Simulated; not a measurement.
**NaF (001) on Nb(100): work function and capacitance**

Aim: how a film of NaF (001) changes the work function of Nb(100), and how thick it looks to a field.

Calculated with an electronic-structure code; plane-wave DFT, PBEsol, built-in PAW (set soft_1); PAW set soft_1, in the first sound run; inputs show where later runs differ.

### 1. Starting point

The cell holds 5 atoms: 5 Nb. Cell: a = 3.274 Å, b = 3.274 Å, c = 24.642 Å, α = 90.0°, β = 90.0°, γ = 90.0°. Vacuum lies along c.

### 2. The bare metal

The metal alone, strained to the film's lattice, gives the work function from which the change is counted. The dipole correction removes the false field that a one-sided slab makes across the periodic vacuum, so each face gets a flat vacuum level of its own.

Input file input.yaml:

```yaml
crystal:
  lattice:
    - [3.2739044, 0.0, 0.0]
    - [0.0, 3.2739044, 0.0]
    - [0.0, 0.0, 24.6420523248]
  atoms:
    - { symbol: Nb, position: [0.0, 0.0, 0.3652293194] }
    - { symbol: Nb, position: [0.5, 0.5, 0.4326146597] }
    - { symbol: Nb, position: [0.0, 0.0, 0.5] }
    - { symbol: Nb, position: [0.5, 0.5, 0.5673853403] }
    - { symbol: Nb, position: [0.0, 0.0, 0.6347706806] }
kpoints:
  mp_grid: { grid: [10, 10, 1] }
hamiltonian:
  xc: pbesol
  pseudopotentials: { kind: paw, paw: { folder: soft_1 }, xc_functional: pbe }
scf:
  occupations: { method: fermi_dirac, width: 0.1 }
  convergence: { dr2_threshold: 1.0e-09 }
efield:
  axis: 3
  dipole_correction: true
  ramp_position: 0.97
  ramp_width: 0.06
relax:
  f_tol: 0.01
  max_steps: 90
  constraints: [{ sites: [0, 1] }]
output:
  write_potential: true
  write_density: true
  volumetric_format: npy
```

Run with:

```sh
$ dft run input.yaml --threads 4 --pin off --max-ram 8192MiB --backend cpu --events-out ev --progress --plain --runs-dir out
```

Numbers of over 12 decimals in the logs are rounded to 6 here.

Log:

```text
Engine: dft, aarch64-unknown-linux-gnu
Pseudopotentials: kind: paw
Pseudopotential: Nb, paw, valence charge 13, recommended cutoff 420 eV (normal), soft_1/Nb.paw
Functional definition: PBEsol
  exchange = pbesol_x
  correlation = pbesol_c
Crystal: 5 atoms, lattice volume = 264.125 Å³
Basis set: ecut = 420 eV, 5211 PW (Γ), exchange–correlation on 48×48×360 points (8 copies of the dense FFT grid, shifted against one another)
Bands: 39, of which v1, the nominal top of the filled ones, is band 33 counted from 1 (32 counted from 0)
Symmetry: 8 space group operations
k-points: 21 of 100
Non-local potential: Nb, projectors of the file, l = 0: 3, l = 1: 2, l = 2: 2, l = 3: 1
PAW form: soft (Blöchl's): semilocal exchange-correlation on the pseudo side does not see the compensation charge
PAW frozen core: Nb, regenerated for the run's functional, and the local potential with it (the file was generated under x = pbe(κ = 0.804, μ = 0.219515), c = pbe(β = 0.066725))
PAW one-centre angular grid: Nb, 590 points (default); XC on 64 Gauss nodes
Initial density: superposition of atomic densities (neutral atoms: chi_scale 0, normalization atom)
Initial wavefunctions: pseudopotential atomic-orbital guess
Functional: x = pbesol(κ = 0.804, μ = 0.123457), c = pbesol(β = 0.046)
SCF iter   1: F=—  HF=-22480.933439 eV  |F-HF|=—  |Δ(HF+E_count)|=         —  Δρ=6.32e-2  dr2=8.00e1  ethr=3.10e-3  p=0.000 e·Å  D=4.06e-14 V/Å  ΔV_dip=-0.00 eV  dr2_dipole=8.90e-8  V_vac-E_F(+/−)=6.53/6.53 eV  ⟨swp⟩=8.2  Hψ=3974  notcnv=0
efield: sawtooth ramp at fractional position 0.9700 (set: `efield.ramp_position`, or a place that a band, a saddle search or an elastic batch's reference lends), width 0.0600; the density the first Hamiltonian is built on has a dipole p = 0.000 e·Å; the dipole correction subtracts the counter field D = 4.06e-14 V/Å, which shifts the + side's vacuum level by -0.00 eV against the − side's; the planar-averaged density in the ramp window peaks in size at 5.3e-7 e/Å³
preconditioner: auto → LDOS  [metal: Δε(μ)=0.063 eV  Ē_g=3.921 eV  σ=0.100 eV  W_gap=0.16  n_scr=44 (ndim 8)  ℏωp=11.4 eV  f_vac=0.561  D(μ)=2.78/eV (n_scr^D=10)  β→1.0]
SCF iter   2: F=—  HF=-22505.917067 eV  |F-HF|=—  |Δ(HF+E_count)|=    2.50e1  Δρ=1.46e-1  dr2=1.30e3  ethr=3.10e-3  p=0.000 e·Å  D=2.30e-5 V/Å  ΔV_dip=-0.00 eV  dr2_dipole=5.98e-5  V_vac-E_F(+/−)=-1.65/-1.65 eV  ⟨swp⟩=7.9  Hψ=11430  notcnv=0  recentre
automatic band count: the SCF goes on with 45 bands, as 39 were too few: the levels above may hold too much charge
SCF iter   3: F=—  HF=-22476.787494 eV  |F-HF|=—  |Δ(HF+E_count)|=    2.91e1  Δρ=4.47e-2  dr2=4.82e1  ethr=3.10e-3  p=0.000 e·Å  D=4.05e-6 V/Å  ΔV_dip=-0.00 eV  dr2_dipole=1.98e-7  V_vac-E_F(+/−)=5.59/5.59 eV  ⟨swp⟩=11.0  Hψ=5750  notcnv=0  defer=3
SCF iter   4: F=—  HF=-22474.368752 eV  |F-HF|=—  |Δ(HF+E_count)|=    2.42e0  Δρ=8.97e-3  dr2=2.00e0  ethr=3.10e-3  p=-0.000 e·Å  D=-1.38e-4 V/Å  ΔV_dip=0.00 eV  dr2_dipole=3.14e-6  V_vac-E_F(+/−)=11.25/11.30 eV  ⟨swp⟩=5.9  Hψ=2580  notcnv=0  defer=14
SCF iter   5: F=—  HF=-22473.810497 eV  |F-HF|=—  |Δ(HF+E_count)|=   5.58e-1  Δρ=4.29e-3  dr2=3.68e-1  ethr=3.08e-3  p=-0.000 e·Å  D=-7.42e-5 V/Å  ΔV_dip=0.00 eV  dr2_dipole=1.23e-8  V_vac-E_F(+/−)=7.99/8.02 eV  ⟨swp⟩=3.1  Hψ=1491  notcnv=0  defer=13
SCF iter   6: F=—  HF=-22473.638230 eV  |F-HF|=—  |Δ(HF+E_count)|=   1.72e-1  Δρ=2.73e-3  dr2=8.97e-2  ethr=5.66e-4  p=-0.000 e·Å  D=-8.60e-6 V/Å  ΔV_dip=0.00 eV  dr2_dipole=1.28e-7  V_vac-E_F(+/−)=4.61/4.62 eV  ⟨swp⟩=4.3  Hψ=1782  notcnv=0  defer=16
SCF iter   7: F=—  HF=-22473.634496 eV  |F-HF|=—  |Δ(HF+E_count)|=   3.73e-3  Δρ=1.09e-3  dr2=3.93e-2  ethr=1.38e-4  p=0.000 e·Å  D=6.09e-6 V/Å  ΔV_dip=-0.00 eV  dr2_dipole=1.11e-7  V_vac-E_F(+/−)=3.83/3.83 eV  ⟨swp⟩=3.0  Hψ=1304  notcnv=0  defer=15
SCF iter   8: F=—  HF=-22473.632911 eV  |F-HF|=—  |Δ(HF+E_count)|=   1.58e-3  Δρ=6.07e-4  dr2=1.01e-2  ethr=6.04e-5  p=-0.000 e·Å  D=-1.29e-6 V/Å  ΔV_dip=0.00 eV  dr2_dipole=3.41e-9  V_vac-E_F(+/−)=3.72/3.72 eV  ⟨swp⟩=2.0  Hψ=1134  notcnv=0  defer=14
SCF iter   9: F=—  HF=-22473.632256 eV  |F-HF|=—  |Δ(HF+E_count)|=   6.55e-4  Δρ=2.12e-4  dr2=9.20e-4  ethr=1.56e-5  p=-0.000 e·Å  D=-6.00e-7 V/Å  ΔV_dip=0.00 eV  dr2_dipole=9.82e-10  V_vac-E_F(+/−)=3.71/3.71 eV  ⟨swp⟩=1.7  Hψ=1082  notcnv=0  defer=13
SCF iter  10: F=—  HF=-22473.632223 eV  |F-HF|=—  |Δ(HF+E_count)|=   3.35e-5  Δρ=6.79e-5  dr2=2.88e-5  ethr=1.42e-6  p=-0.000 e·Å  D=-2.21e-8 V/Å  ΔV_dip=0.00 eV  dr2_dipole=1.06e-10  V_vac-E_F(+/−)=3.83/3.83 eV  ⟨swp⟩=2.1  Hψ=1197  notcnv=0  defer=13
SCF iter  11: F=—  HF=-22473.632235 eV  |F-HF|=—  |Δ(HF+E_count)|=   1.26e-5  Δρ=1.78e-5  dr2=1.77e-6  ethr=4.43e-8  p=-0.000 e·Å  D=-1.31e-7 V/Å  ΔV_dip=0.00 eV  dr2_dipole=2.33e-12  V_vac-E_F(+/−)=3.84/3.84 eV  ⟨swp⟩=2.5  Hψ=1290  notcnv=0  defer=13
SCF iter  12: F=—  HF=-22473.632314 eV  |F-HF|=—  |Δ(HF+E_count)|=   7.82e-5  Δρ=3.74e-6  dr2=6.27e-8  ethr=2.72e-9  p=-0.000 e·Å  D=-9.36e-8 V/Å  ΔV_dip=0.00 eV  dr2_dipole=2.21e-12  V_vac-E_F(+/−)=3.84/3.84 eV  ⟨swp⟩=2.3  Hψ=1424  notcnv=0  defer=13
SCF iter  13: F=—  HF=-22473.632314 eV  |F-HF|=—  |Δ(HF+E_count)|=   9.43e-8  Δρ=1.19e-6  dr2=4.97e-9  ethr=9.65e-11  p=-0.000 e·Å  D=-4.19e-8 V/Å  ΔV_dip=0.00 eV  dr2_dipole=3.31e-14  V_vac-E_F(+/−)=3.84/3.84 eV  ⟨swp⟩=2.9  Hψ=1710  notcnv=0  defer=13
SCF iter  14: F=-22473.632314 eV  HF=-22473.632314 eV  |F-HF|=1.11e-9  |Δ(HF+E_count)|=   8.56e-9  Δρ=3.59e-7  dr2=6.19e-10  ethr=1.54e-12  p=-0.000 e·Å  D=-1.18e-8 V/Å  ΔV_dip=0.00 eV  dr2_dipole=3.33e-15  V_vac-E_F(+/−)=3.84/3.84 eV  ⟨swp⟩=9.9  Hψ=5801  notcnv=0
SCF 1 converged in 14 iterations: F = -22473.632314 eV  dr2 = 6.19e-10
  greatest PAW one-centre occupation: 0.998 electrons in one spin orbital (limit 2), on the Nb atom at site 1 (counted from 0), in its partial waves of l = 0
relax step   1: F+E_penalty+E_count = -22473.63231371 eV  Δ(F+E_penalty+E_count) = +0.000e0 eV  max|allowed force component| = 1.374e0 eV/Å  Δτ_max = 0.0000 Å  (14 SCF iters, accepted)
Bands: 45, of which v1, the nominal top of the filled ones, is band 33 counted from 1 (32 counted from 0)
Initial density: handed on by an earlier stage of this run
Initial wavefunctions: those handed on with the density
iter 1 solved again at ethr=3.02e-3 eV; its pass at ethr=3.10e-3 eV (dr2=1.96e0 eV) is discarded
SCF iter   1: F=—  HF=-22473.917972 eV  |F-HF|=—  |Δ(HF+E_count)|=         —  Δρ=1.30e-2  dr2=2.30e0  ethr=3.02e-3  p=0.000 e·Å  D=1.01e-7 V/Å  ΔV_dip=-0.00 eV  dr2_dipole=4.09e-1  V_vac-E_F(+/−)=3.90/3.90 eV  ⟨swp⟩=1.3  Hψ=4313  notcnv=0  defer=4
[...]
SCF iter   7: F=—  HF=-22473.798788 eV  |F-HF|=—  |Δ(HF+E_count)|=   9.57e-6  Δρ=1.19e-5  dr2=2.36e-6  ethr=7.24e-8  p=0.008 e·Å  D=5.56e-3 V/Å  ΔV_dip=-0.14 eV  dr2_dipole=9.63e-9  V_vac-E_F(+/−)=3.70/3.84 eV  ⟨swp⟩=2.0  Hψ=1118  notcnv=0  defer=10
SCF iter   8: F=—  HF=-22473.798866 eV  |F-HF|=—  |Δ(HF+E_count)|=   7.83e-5  Δρ=4.87e-6  dr2=1.79e-7  ethr=3.63e-9  p=0.008 e·Å  D=5.40e-3 V/Å  ΔV_dip=-0.13 eV  dr2_dipole=1.72e-9  V_vac-E_F(+/−)=3.70/3.84 eV  ⟨swp⟩=2.0  Hψ=1414  notcnv=0  defer=9
SCF iter   9: F=—  HF=-22473.798866 eV  |F-HF|=—  |Δ(HF+E_count)|=   5.79e-8  Δρ=1.93e-6  dr2=4.29e-8  ethr=2.76e-10  p=0.008 e·Å  D=5.37e-3 V/Å  ΔV_dip=-0.13 eV  dr2_dipole=8.52e-9  V_vac-E_F(+/−)=3.70/3.84 eV  ⟨swp⟩=2.5  Hψ=1579  notcnv=0  defer=9
SCF iter  10: F=—  HF=-22473.798866 eV  |F-HF|=—  |Δ(HF+E_count)|=   1.13e-8  Δρ=4.50e-7  dr2=1.78e-9  ethr=6.60e-11  p=0.008 e·Å  D=5.36e-3 V/Å  ΔV_dip=-0.13 eV  dr2_dipole=3.20e-11  V_vac-E_F(+/−)=3.70/3.84 eV  ⟨swp⟩=2.3  Hψ=1226  notcnv=0  defer=9
SCF iter  11: F=-22473.798866 eV  HF=-22473.798866 eV  |F-HF|=1.96e-10  |Δ(HF+E_count)|=   1.72e-9  Δρ=1.28e-7  dr2=1.09e-10  ethr=1.54e-12  p=0.008 e·Å  D=5.36e-3 V/Å  ΔV_dip=-0.13 eV  dr2_dipole=4.76e-13  V_vac-E_F(+/−)=3.70/3.84 eV  ⟨swp⟩=8.5  Hψ=5245  notcnv=0
SCF 3 converged in 11 iterations: F = -22473.798866 eV  dr2 = 1.09e-10
relax step   3: F+E_penalty+E_count = -22473.79886629 eV  Δ(F+E_penalty+E_count) = -1.583e-2 eV  max|allowed force component| = 4.042e-1 eV/Å  Δτ_max = 0.1937 Å  (11 SCF iters, accepted)
[...]
relax step   4: F+E_penalty+E_count = -22473.81704438 eV  Δ(F+E_penalty+E_count) = -1.818e-2 eV  max|allowed force component| = 5.262e-2 eV/Å  Δτ_max = 0.0886 Å  (10 SCF iters, accepted)
SCF iter   1: F=—  HF=-22473.817260 eV  |F-HF|=—  |Δ(HF+E_count)|=         —  Δρ=4.14e-4  dr2=1.25e-3  ethr=8.64e-5  p=0.008 e·Å  D=5.64e-3 V/Å  ΔV_dip=-0.14 eV  dr2_dipole=6.47e-6  V_vac-E_F(+/−)=3.70/3.84 eV  ⟨swp⟩=1.9  Hψ=1336  notcnv=0  defer=9
efield: sawtooth ramp at fractional position 0.9700 (set: `efield.ramp_position`, or a place that a band, a saddle search or an elastic batch's reference lends), width 0.0600; the density the first Hamiltonian is built on has a dipole p = 0.008 e·Å; the dipole correction subtracts the counter field D = 5.64e-3 V/Å, which shifts the + side's vacuum level by -0.14 eV against the − side's; the planar-averaged density in the ramp window peaks in size at 3.8e-7 e/Å³
preconditioner: auto → LDOS  [metal: Δε(μ)=0.037 eV  Ē_g=3.971 eV  σ=0.100 eV  W_gap=0.09  n_scr=44 (ndim 8)  ℏωp=11.4 eV  f_vac=0.578  D(μ)=6.11/eV (n_scr^D=36)  β→1.0]
SCF iter   2: F=—  HF=-22473.817169 eV  |F-HF|=—  |Δ(HF+E_count)|=   9.14e-5  Δρ=1.68e-4  dr2=2.10e-4  ethr=1.92e-6  p=0.009 e·Å  D=5.87e-3 V/Å  ΔV_dip=-0.14 eV  dr2_dipole=1.39e-5  V_vac-E_F(+/−)=3.69/3.84 eV  ⟨swp⟩=2.0  Hψ=1231  notcnv=0  defer=9
SCF iter   3: F=—  HF=-22473.817153 eV  |F-HF|=—  |Δ(HF+E_count)|=   1.54e-5  Δρ=4.44e-5  dr2=1.96e-5  ethr=3.23e-7  p=0.008 e·Å  D=5.72e-3 V/Å  ΔV_dip=-0.14 eV  dr2_dipole=5.60e-7  V_vac-E_F(+/−)=3.69/3.84 eV  ⟨swp⟩=2.0  Hψ=1189  notcnv=0  defer=9
SCF iter   4: F=—  HF=-22473.817144 eV  |F-HF|=—  |Δ(HF+E_count)|=   9.20e-6  Δρ=1.12e-5  dr2=1.01e-6  ethr=3.02e-8  p=0.008 e·Å  D=5.75e-3 V/Å  ΔV_dip=-0.14 eV  dr2_dipole=3.27e-7  V_vac-E_F(+/−)=3.69/3.84 eV  ⟨swp⟩=2.5  Hψ=1230  notcnv=0  defer=9
SCF iter   5: F=—  HF=-22473.817222 eV  |F-HF|=—  |Δ(HF+E_count)|=   7.79e-5  Δρ=2.70e-6  dr2=5.98e-8  ethr=1.56e-9  p=0.008 e·Å  D=5.74e-3 V/Å  ΔV_dip=-0.14 eV  dr2_dipole=2.02e-8  V_vac-E_F(+/−)=3.69/3.84 eV  ⟨swp⟩=2.3  Hψ=1430  notcnv=0  defer=9
SCF iter   6: F=—  HF=-22473.817222 eV  |F-HF|=—  |Δ(HF+E_count)|=   2.37e-8  Δρ=8.04e-7  dr2=8.10e-9  ethr=9.20e-11  p=0.008 e·Å  D=5.74e-3 V/Å  ΔV_dip=-0.14 eV  dr2_dipole=2.80e-9  V_vac-E_F(+/−)=3.69/3.84 eV  ⟨swp⟩=2.1  Hψ=1360  notcnv=0  defer=9
SCF iter   7: F=-22473.817222 eV  HF=-22473.817222 eV  |F-HF|=5.68e-10  |Δ(HF+E_count)|=   4.55e-9  Δρ=3.11e-7  dr2=9.24e-10  ethr=1.54e-12  p=0.008 e·Å  D=5.74e-3 V/Å  ΔV_dip=-0.14 eV  dr2_dipole=1.48e-10  V_vac-E_F(+/−)=3.69/3.84 eV  ⟨swp⟩=7.9  Hψ=5690  notcnv=0
SCF 5 converged in 7 iterations: F = -22473.817222 eV  dr2 = 9.24e-10
relax step   5: F+E_penalty+E_count = -22473.81722219 eV  Δ(F+E_penalty+E_count) = -1.778e-4 eV  max|allowed force component| = 4.898e-3 eV/Å  Δτ_max = 0.0073 Å  (7 SCF iters, accepted)
NSCF: frozen V_eff on 21 k-points
the band table was solved once a step of the walk had ended and its energy, with any forces and stress, was formed, with the checks that follow a solve (4598 applications of the Hamiltonian). They found nothing against the state; the energy, forces and stress were not computed again (output.eigenvalues in the input reference)
WARN: The output density's exchange-correlation potential varies sharply where the density is thin. Do not read a vacuum level from v_tot or v_xc, or from such a field of the output density. On a cell that repeats whose density bears no net charge and no dipole along the vacuum's axis use v_es (v_loc + v_h of the components); under efield.dipole_correction with no amplitude use v_es + v_field, which holds any externa [...]
SCF converged after 7 iterations
Free energy (F): -22473.817222 eV
Harris-Foulkes:  -22473.817222 eV  (|F-HF|=5.68e-10)
Internal energy: -22473.611895 eV  (E = F + TS)
E sigma→0 (E₀):  -22473.714558 eV
Entropy (-TS):   -0.205328 eV (-41.066 meV/atom)
Fermi energy:    3.732661 eV
Dipole field:    D = 0.005723 V/Å  (p = 0.008353 e·Å, saw-weighted, corrected)
Work function:   Φ+ = 3.6941 eV   Φ− = 3.8351 eV
Levels:          The Fermi level and band energies are counted from a zero that moves with the ramp; work functions are not
--- Per-component energies (eV) ---
  E_band       = -1262.730599
  E_kinetic    = 1861.806146
  E_local      = -70188.556535  (includes V_loc(G=0)·N_el)
  E_nonlocal   = 486.584391
  E_hartree    = 34084.225543
  E_xc         = -819.201020
  E_vxc        = -995.184718  (∫ρ·V_xc dr)
  E_paw        = -15133.092956  (= ΣΔE_a)
  E_vpaw       = -595.860436  (= ΣTr[D̂ρ^β])
  E_aug_tail   = 0.000202  (compensation charges beyond the density's cutoff)
  E_efield     = 0.000024  (sawtooth field / dipole correction)
  E_vefield    = 0.024740  (∫n·V_field dr)
  E_ewald      = 27233.678762
  E_core_change = 0.943548  (= ΣΔE_core)
  E_smearing   = -0.205328  (= −TS)
  E_closure    = -0.000000  (closes the sum)
  Σ components = -22473.817222   (vs F -22473.817222, Δ=0.00e0)
--- Forces (eV/Å), atoms counted from 1 ---
  atom   1  Nb     0.00000000     0.00000000     1.47346113
  atom   2  Nb     0.00000000     0.00000000    -1.47467802
  atom   3  Nb     0.00000000     0.00000000    -0.00331964
  atom   4  Nb     0.00000000     0.00000000     0.00489849
  atom   5  Nb    -0.00000000     0.00000000    -0.00034977
  max |Σ_I F_I| component: 1.22e-5 eV/Å
--- Band table (eV; the first three rows and the last of 21) ---
  k-point 0: bands = [... 29 lower, 3.9096, 3.9096, 3.9239, 3.9275, 4.1229, 4.1229, 4.5106, 4.6336, ... 8 higher]
  k-point 1: bands = [... 29 lower, 3.5179, 3.6873, 3.7810, 3.9330, 4.1102, 4.2665, 4.3232, 4.5750, ... 8 higher]
  k-point 2: bands = [... 29 lower, 3.1178, 3.1463, 3.5805, 3.8124, 3.9878, 4.0538, 4.6984, 5.0440, ... 8 higher]
  k-point 20: bands = [... 29 lower, 2.7205, 2.7205, 3.9361, 3.9361, 6.0181, 6.0181, 6.0182, 6.0764, ... 8 higher]
--- Relaxed structure (5 steps of the walk, 5 accepted, 0 SCFs on fresh bases) ---
  F+E_penalty+E_count = -22473.81722219 eV   max|allowed force component| = 4.898e-3 eV/Å
  atoms:
    - { symbol: Nb, position: [0.0, 0.0, 0.365229] }
    - { symbol: Nb, position: [0.5, 0.5, 0.432615] }
    - { symbol: Nb, position: [0, 0.0, 0.498429] }
    - { symbol: Nb, position: [0.5, 0.5, 0.566286] }
    - { symbol: Nb, position: [0, 0.0, 0.623971] }
```

Wall time 37 s (4 threads of Arm Neoverse V1, shared host); peak memory 0.72 GiB.

Relaxation path:

| step | energy less that of the first step (eV) | largest force component (eV/Å) |
| --- | --- | --- |
| 1 | 0.0000 | 1.3742 |
| 2 | -0.1507 | 0.7316 |
| 3 | -0.1666 | 0.4042 |
| 4 | -0.1847 | 0.0526 |
| 5 | -0.1849 | 0.0049 |

The run keeps the 8 symmetry operations that it works with, so distortions that break them were not tested.

The atoms that moved most (Å):

| atom | dx | dy | dz | length |
| --- | --- | --- | --- | --- |
| Nb5 | 0.000 | 0.000 | -0.266 | 0.266 |
| Nb3 | 0.000 | 0.000 | -0.039 | 0.039 |
| Nb4 | 0.000 | 0.000 | -0.027 | 0.027 |

The relaxed structure:

```cif
data_structure
_symmetry_space_group_name_H-M 'P 1'
_symmetry_Int_Tables_number 1
_cell_length_a 3.2739
_cell_length_b 3.2739
_cell_length_c 24.6421
_cell_angle_alpha 90.000
_cell_angle_beta 90.000
_cell_angle_gamma 90.000
_cell_volume 264.12
loop_
_atom_site_label
_atom_site_type_symbol
_atom_site_fract_x
_atom_site_fract_y
_atom_site_fract_z
_atom_site_occupancy
Nb1 Nb 0.00000 0.00000 0.36523 1
Nb2 Nb 0.50000 0.50000 0.43261 1
Nb3 Nb 0.00000 0.00000 0.49843 1
Nb4 Nb 0.50000 0.50000 0.56629 1
Nb5 Nb 0.00000 0.00000 0.62397 1
```

This step gave:

```
energy at zero smearing        : -22473.7146 eV
work function, upper face      : 3.694 eV
work function, lower face      : 3.835 eV
dipole along the normal        : 0.008353 e·Å
step between the vacuum levels : -0.1410 eV
```

Running mean over 1.661 and then 2.315 Å of the planar mean; the ramp of the sawtooth is left out. The electron's electrostatic potential energy less the Fermi level by z:

| z (Å) | electron's electrostatic potential energy less the Fermi level (eV) |
| --- | --- |
| 3.5 | 3.83 |
| 4.0 | 3.83 |
| 4.5 | 3.83 |
| 5.0 | 3.81 |
| 5.5 | 3.75 |
| 6.0 | 3.59 |
| 6.5 | 3.12 |
| 7.0 | 1.91 |
| 7.5 | -0.319 |
| 8.0 | -3.17 |
| 8.5 | -6.04 |
| 9.0 | -8.46 |
| 9.5 | -9.94 |
| 10.0 | -10.5 |
| 10.5 | -10.7 |
| 11.0 | -10.7 |
| 11.5 | -10.8 |
| 12.0 | -10.7 |
| 12.5 | -10.7 |
| 13.0 | -10.8 |
| 13.5 | -11.1 |
| 14.0 | -11.6 |
| 14.5 | -11.6 |
| 15.0 | -10.9 |
| 15.5 | -8.85 |
| 16.0 | -5.81 |
| 16.5 | -2.56 |
| 17.0 | 0.279 |
| 17.5 | 2.24 |
| 18.0 | 3.19 |
| 18.5 | 3.52 |
| 19.0 | 3.64 |
| 19.5 | 3.67 |
| 20.0 | 3.69 |
| 20.5 | 3.69 |
| 21.0 | 3.69 |
| 21.5 | 3.69 |

The relaxation took 5 steps and lowered the energy by 0.18 eV; the largest force on the free atoms ends at 0.0049 eV/Å.

The work function of the upper face is 3.69 eV.

[end of part 1 of 4]

[Logs are printed without paths, hosts, clocks, repeated set-up lines and the standing remarks that a program may print on its own settings, such as how far it seeks lower states.]

[Hosts, paths, dates, database ids (printed as entryN), source tags and the programs' standing remarks are cut or masked in the printed files.]

[Maps of the electrostatic potential energy from the program leave out the sawtooth potential of an applied field or a dipole correction, so their vacuum need not be flat; planar profiles and work functions include it.]
